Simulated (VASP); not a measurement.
# PbO₂: A learned difference between two levels of theory, by structures for the difference

PbO₂, P4_2/mnm (no. 136), 24 atoms in the cell. PBE, delta-learned machine-learned force field; PAW potentials Pb, O (PBE set).

| Structures for the difference | Force error with the learned difference (meV/Å) | Force error of the base level alone (meV/Å) | Time for a frame with the difference (s) | Time for a frame at the target level (s) | Time (s) |
|---|---|---|---|---|---|
| 8 | 8.6 | 88.0 | 13.1 | 38.3 | 1022 |
| 30 | 5.1 | 88.0 | 14.9 | 45.3 | 2365 |

## Input of the first row

INCAR.step1:
```
ALGO = Normal
EDIFF = 1E-6
ENCUT = 520
GGA = PE
IBRION = 11
ISIF = 2
ISMEAR = 0
ISYM = 0
KPAR = 4
LASPH = True
LCHARG = False
LREAL = Auto
LWAVE = False
NCORE = 2
NELM = 80
NELMIN = 4
NSW = 8
PREC = Normal
SIGMA = 0.05
```

INCAR.step2, as INCAR.step1 but for:
```
- GGA = PE
+ LMIXTAU = True
+ METAGGA = R2SCAN
```

INCAR.step3:
```
LCHARG = False
LWAVE = False
ML_CTIFOR = 0.002
ML_ICRITERIA = 0
ML_LMLFF = True
ML_MODE = select
```

INCAR.step4:
```
LCHARG = False
LWAVE = False
ML_LMLFF = True
ML_MODE = refit
```

INCAR.step7:
```
ALGO = Normal
EDIFF = 1E-6
ENCUT = 520
GGA = PE
IBRION = 11
ISIF = 2
ISMEAR = 0
ISYM = 0
KPAR = 4
LASPH = True
LCHARG = False
LREAL = Auto
LWAVE = False
ML_LMLFF = True
ML_MODE = delta
ML_OUTPUT_MODE = 1
NCORE = 2
NELM = 80
NELMIN = 4
NSW = 8
PREC = Normal
SIGMA = 0.05
```

KPOINTS.step1:
```
k-points
0
Monkhorst-Pack
  2 2 2
```

KPOINTS.step3:
```
k-points
0
Gamma
  1 1 1
```

POSCAR.fr.step1:
```
  0.492459280619    0.997634601982    0.253055502849
  0.514043238939    0.996053621745    0.744896359494
  0.987728549589    0.481889084513    0.230805486962
  0.976361978763    0.491209141247    0.740563811882
  0.997810229294    0.983178520056    0.985108391323
  0.013436178699    0.991029520312    0.477483630216
  0.485502743968    0.528513443700    0.001219019563
  0.490968243159    0.471581130897    0.488507496411
  0.682843598598    0.939698391951    0.002758239998
  0.700862831135    0.026964520217    0.477956760827
  0.183708834799    0.440335510040    0.967316134353
  0.181263880823    0.462450259444    0.486294028772
  0.465431078604    0.685266889943    0.260585485071
  0.462696084255    0.683814630579    0.732566607233
  0.969170938398    0.179598500188    0.239447658567
  0.976822526451    0.172580103659    0.716638854204
  0.542689088571    0.313480939780    0.222940067760
  0.561093449342    0.311852128917    0.745924625628
  0.070770103418    0.790681154213    0.228563989710
  0.009879459724    0.797975669202    0.718895210059
  0.298484096528    0.026007749875    0.987459322379
  0.311064922810    0.055356492247    0.510178755268
  0.798468933586    0.558020134785    0.984656695512
  0.795291466309    0.555707307820    0.485045547887

  0.455256815916    0.034009338489    0.268339248164
  0.457029785565    0.025133802744    0.780362450981
  0.969552792712    0.485000928088    0.262793734583
  0.008703286951    0.495979159332    0.767088699068
  0.970300416889    0.945454608720    0.997976169498
  0.969081899614    0.026033369899    0.515229799926
  0.491397148799    0.529699113111    0.007218173040
  0.484210810425    0.534911092131    0.503528017221
  0.660220629296    0.047457918841    0.006301847692
  0.632854270935    0.006822964920    0.520620183542
  0.182933938145    0.548801433317    0.013224978066
  0.168240916408    0.508553981705    0.506798272663
  0.487772257953    0.711766328265    0.244409446241
  0.543156791874    0.718183366332    0.751495615805
  0.025272079971    0.176792074723    0.239346827838
  0.031951685023    0.173080440101    0.789021481682
  0.478870791367    0.336813668365    0.262205031424
  0.443465131466    0.326175097898    0.756964895933
  0.946170092802    0.789165472562    0.273935110424
  0.928757743908    0.798678645275    0.730907478357
  0.285449219640    0.947389434745    0.015380858489
  0.274587431292    0.939331727729    0.506154229176
  0.803831046928    0.462153151463    0.992284782207
  0.787465122764    0.451526843363    0.508099925995

  0.513683772352    0.972870042556    0.234830779082
  0.507996762729    0.943798172915    0.745169745557
  0.009470009950    0.488949221111    0.264575686293
  0.984990319370    0.481844421742    0.761909739593
  0.010417626818    0.951252158160    0.986003683113
  0.012331668610    0.999820857355    0.495586216323
  0.490313660174    0.470845610219    0.981248302755
  0.506543959166    0.449056383372    0.481739273331
  0.713853333165    0.902208388300    0.998169516697
  0.701276812218    0.952088201454    0.493906757572
  0.195282715905    0.510811794734    0.002794602992
  0.179497837917    0.425280133545    0.526969093314
  0.460313135001    0.656836144647    0.249292184309
  0.524860958475    0.644192794115    0.725469431764
  0.015414287599    0.179212381534    0.232016897715
  0.974519991425    0.157634113116    0.768883083715
  0.579415767902    0.271870354994    0.216206267807
  0.516046767877    0.255673779317    0.758510480392
  0.014909514845    0.807922797217    0.258806859704
  0.996675593565    0.779602057101    0.720045765873
  0.322925076423    0.952962008283    0.989648837764
  0.322088040113    0.000243976712    0.512803532460
  0.822157537416    0.452594202552    0.021601455273
  0.806446730775    0.477260114089    0.498811693749

[... 45 lines left out ...]
  0.327487597328    0.874578282994    0.039492631957
  0.325829170116    0.882514623059    0.533126526139
  0.811636963265    0.437812578930    0.038076022645
  0.841598747039    0.415488109917    0.529090643187

  0.451801496780    0.923483352406    0.291763942844
  0.491769292801    0.910609081692    0.779185212779
  0.913174768018    0.434446670480    0.280006035213
  0.005616733404    0.397926566720    0.796368926998
  0.952285910917    0.918621669458    0.034096568982
  0.980683348019    0.898582834625    0.538253720599
  0.447274848697    0.395133271993    0.013383033989
  0.459733122516    0.420443300569    0.514380190474
  0.649205115518    0.960998134843    0.036240903054
  0.661239978286    0.891811448148    0.492935341334
  0.149008673388    0.397668134529    0.068486286676
  0.140611290914    0.471237088253    0.556131209122
  0.425875959316    0.611939702935    0.265432326687
  0.432041794836    0.586621595108    0.774679808557
  0.939546913486    0.137896801824    0.305022658850
  0.918466098666    0.102298336941    0.771553499634
  0.518931901220    0.224369590281    0.286530037416
  0.492673461401    0.211273609031    0.756232630734
  0.986037989286    0.751595497601    0.265220975860
  0.944325463600    0.715121811426    0.793489007142
  0.277634439749    0.971627283937    0.027590403379
  0.280038576245    0.899072127330    0.567667768128
  0.749490450642    0.441670576698    0.993046568138
  0.760941854272    0.488668689511    0.526018601543

  0.450325429939    0.827906816168    0.353284790277
  0.432146518283    0.847980619464    0.852785296500
  0.941860519549    0.366776816717    0.333165826306
  0.944012530873    0.354114223382    0.824789575371
  0.941348941812    0.885481948657    0.081399730632
  0.953635122255    0.842470316853    0.575898064473
  0.454476851309    0.340064923590    0.118560650743
  0.435483076409    0.347560689726    0.586154382343
  0.628092847844    0.869554850717    0.096829424955
  0.643662620295    0.862052962015    0.609117172040
  0.141891363118    0.280209969047    0.096598317499
  0.125790603052    0.390776650357    0.577307893222
  0.441190788700    0.540631126350    0.350796415736
  0.479714048013    0.540245272568    0.834785287066
  0.861769976820    0.074315254155    0.374254835415
  0.925811817763    0.051614079922    0.830359269382
  0.523900705486    0.147684195442    0.339672614191
  0.463472101963    0.154347251353    0.816359886304
  0.022126368497    0.694256366549    0.313699274926
  0.984078243258    0.684480833970    0.851389368706
  0.265600945796    0.895889416206    0.095791129152
  0.233817156528    0.905336185154    0.592860797753
  0.748189608519    0.423674382991    0.100053398760
  0.739879714149    0.398699207094    0.604324297694
```

POSCAR.fr.step2:
```
  0.492459280619    0.997634601982    0.253055502849
  0.514043238939    0.996053621745    0.744896359494
  0.987728549589    0.481889084513    0.230805486962
  0.976361978763    0.491209141247    0.740563811882
  0.997810229294    0.983178520056    0.985108391323
  0.013436178699    0.991029520312    0.477483630216
  0.485502743968    0.528513443700    0.001219019563
  0.490968243159    0.471581130897    0.488507496411
  0.682843598598    0.939698391951    0.002758239998
  0.700862831135    0.026964520217    0.477956760827
  0.183708834799    0.440335510040    0.967316134353
  0.181263880823    0.462450259444    0.486294028772
  0.465431078604    0.685266889943    0.260585485071
  0.462696084255    0.683814630579    0.732566607233
  0.969170938398    0.179598500188    0.239447658567
  0.976822526451    0.172580103659    0.716638854204
  0.542689088571    0.313480939780    0.222940067760
  0.561093449342    0.311852128917    0.745924625628
  0.070770103418    0.790681154213    0.228563989710
  0.009879459724    0.797975669202    0.718895210059
  0.298484096528    0.026007749875    0.987459322379
  0.311064922810    0.055356492247    0.510178755268
  0.798468933586    0.558020134785    0.984656695512
  0.795291466309    0.555707307820    0.485045547887

  0.455256815916    0.034009338489    0.268339248164
  0.457029785565    0.025133802744    0.780362450981
  0.969552792712    0.485000928088    0.262793734583
  0.008703286951    0.495979159332    0.767088699068
  0.970300416889    0.945454608720    0.997976169498
  0.969081899614    0.026033369899    0.515229799926
  0.491397148799    0.529699113111    0.007218173040
  0.484210810425    0.534911092131    0.503528017221
  0.660220629296    0.047457918841    0.006301847692
  0.632854270935    0.006822964920    0.520620183542
  0.182933938145    0.548801433317    0.013224978066
  0.168240916408    0.508553981705    0.506798272663
  0.487772257953    0.711766328265    0.244409446241
  0.543156791874    0.718183366332    0.751495615805
  0.025272079971    0.176792074723    0.239346827838
  0.031951685023    0.173080440101    0.789021481682
  0.478870791367    0.336813668365    0.262205031424
  0.443465131466    0.326175097898    0.756964895933
  0.946170092802    0.789165472562    0.273935110424
  0.928757743908    0.798678645275    0.730907478357
  0.285449219640    0.947389434745    0.015380858489
  0.274587431292    0.939331727729    0.506154229176
  0.803831046928    0.462153151463    0.992284782207
  0.787465122764    0.451526843363    0.508099925995

  0.513683772352    0.972870042556    0.234830779082
  0.507996762729    0.943798172915    0.745169745557
  0.009470009950    0.488949221111    0.264575686293
  0.984990319370    0.481844421742    0.761909739593
  0.010417626818    0.951252158160    0.986003683113
  0.012331668610    0.999820857355    0.495586216323
  0.490313660174    0.470845610219    0.981248302755
  0.506543959166    0.449056383372    0.481739273331
  0.713853333165    0.902208388300    0.998169516697
  0.701276812218    0.952088201454    0.493906757572
  0.195282715905    0.510811794734    0.002794602992
  0.179497837917    0.425280133545    0.526969093314
  0.460313135001    0.656836144647    0.249292184309
  0.524860958475    0.644192794115    0.725469431764
  0.015414287599    0.179212381534    0.232016897715
  0.974519991425    0.157634113116    0.768883083715
  0.579415767902    0.271870354994    0.216206267807
  0.516046767877    0.255673779317    0.758510480392
  0.014909514845    0.807922797217    0.258806859704
  0.996675593565    0.779602057101    0.720045765873
  0.322925076423    0.952962008283    0.989648837764
  0.322088040113    0.000243976712    0.512803532460
  0.822157537416    0.452594202552    0.021601455273
  0.806446730775    0.477260114089    0.498811693749

[... 45 lines left out ...]
  0.327487597328    0.874578282994    0.039492631957
  0.325829170116    0.882514623059    0.533126526139
  0.811636963265    0.437812578930    0.038076022645
  0.841598747039    0.415488109917    0.529090643187

  0.451801496780    0.923483352406    0.291763942844
  0.491769292801    0.910609081692    0.779185212779
  0.913174768018    0.434446670480    0.280006035213
  0.005616733404    0.397926566720    0.796368926998
  0.952285910917    0.918621669458    0.034096568982
  0.980683348019    0.898582834625    0.538253720599
  0.447274848697    0.395133271993    0.013383033989
  0.459733122516    0.420443300569    0.514380190474
  0.649205115518    0.960998134843    0.036240903054
  0.661239978286    0.891811448148    0.492935341334
  0.149008673388    0.397668134529    0.068486286676
  0.140611290914    0.471237088253    0.556131209122
  0.425875959316    0.611939702935    0.265432326687
  0.432041794836    0.586621595108    0.774679808557
  0.939546913486    0.137896801824    0.305022658850
  0.918466098666    0.102298336941    0.771553499634
  0.518931901220    0.224369590281    0.286530037416
  0.492673461401    0.211273609031    0.756232630734
  0.986037989286    0.751595497601    0.265220975860
  0.944325463600    0.715121811426    0.793489007142
  0.277634439749    0.971627283937    0.027590403379
  0.280038576245    0.899072127330    0.567667768128
  0.749490450642    0.441670576698    0.993046568138
  0.760941854272    0.488668689511    0.526018601543

  0.450325429939    0.827906816168    0.353284790277
  0.432146518283    0.847980619464    0.852785296500
  0.941860519549    0.366776816717    0.333165826306
  0.944012530873    0.354114223382    0.824789575371
  0.941348941812    0.885481948657    0.081399730632
  0.953635122255    0.842470316853    0.575898064473
  0.454476851309    0.340064923590    0.118560650743
  0.435483076409    0.347560689726    0.586154382343
  0.628092847844    0.869554850717    0.096829424955
  0.643662620295    0.862052962015    0.609117172040
  0.141891363118    0.280209969047    0.096598317499
  0.125790603052    0.390776650357    0.577307893222
  0.441190788700    0.540631126350    0.350796415736
  0.479714048013    0.540245272568    0.834785287066
  0.861769976820    0.074315254155    0.374254835415
  0.925811817763    0.051614079922    0.830359269382
  0.523900705486    0.147684195442    0.339672614191
  0.463472101963    0.154347251353    0.816359886304
  0.022126368497    0.694256366549    0.313699274926
  0.984078243258    0.684480833970    0.851389368706
  0.265600945796    0.895889416206    0.095791129152
  0.233817156528    0.905336185154    0.592860797753
  0.748189608519    0.423674382991    0.100053398760
  0.739879714149    0.398699207094    0.604324297694
```

6 further input files aren't shown.

Commands (each step's output is kept before the next begins):
```
cat potpaw_PBE.64/Pb/POTCAR potpaw_PBE.64/O/POTCAR > POTCAR
# POSCAR.fr: 7 further structures after the one in POSCAR, taken evenly from ML_AB
cp INCAR.step1 INCAR
cp KPOINTS.step1 KPOINTS
cp POSCAR.step1 POSCAR
mpirun -np 8 vasp_std < POSCAR.fr > vasp.out
# POSCAR.fr: 7 further structures after the one in POSCAR, taken evenly from ML_AB
cp INCAR.step2 INCAR
mpirun -np 8 vasp_std < POSCAR.fr > vasp.out
# ML_AB written from the two interactive runs: energies, forces and stresses of the target level less those of the base level
cp INCAR.step3 INCAR
cp KPOINTS.step3 KPOINTS
cp POSCAR.step3 POSCAR
mpirun -np 8 vasp_gam > vasp.out
cp ML_ABN ML_AB
cp INCAR.step4 INCAR
mpirun -np 8 vasp_gam > vasp.out
# POSCAR.test: 7 further structures after the one in POSCAR, taken evenly from XDATCAR of a force-field run
cp INCAR.step1 INCAR
cp KPOINTS.step1 KPOINTS
cp POSCAR.step5 POSCAR
mpirun -np 8 vasp_std < POSCAR.test > vasp.out
# POSCAR.test: 7 further structures after the one in POSCAR, taken evenly from XDATCAR of a force-field run
cp INCAR.step2 INCAR
mpirun -np 8 vasp_std < POSCAR.test > vasp.out
cp ML_FFN ML_FF
# POSCAR.test: 7 further structures after the one in POSCAR, taken evenly from XDATCAR of a force-field run
cp INCAR.step7 INCAR
mpirun -np 8 vasp_std < POSCAR.test > vasp.out
```

Changes of the last row against the first:
```
(steps 1 and 2)
- NSW = 8
+ NSW = 30
```

VASP 6.6.1 took 1022 s on 8 cores (AMD EPYC 9R14 (Zen 4)), a shared host.
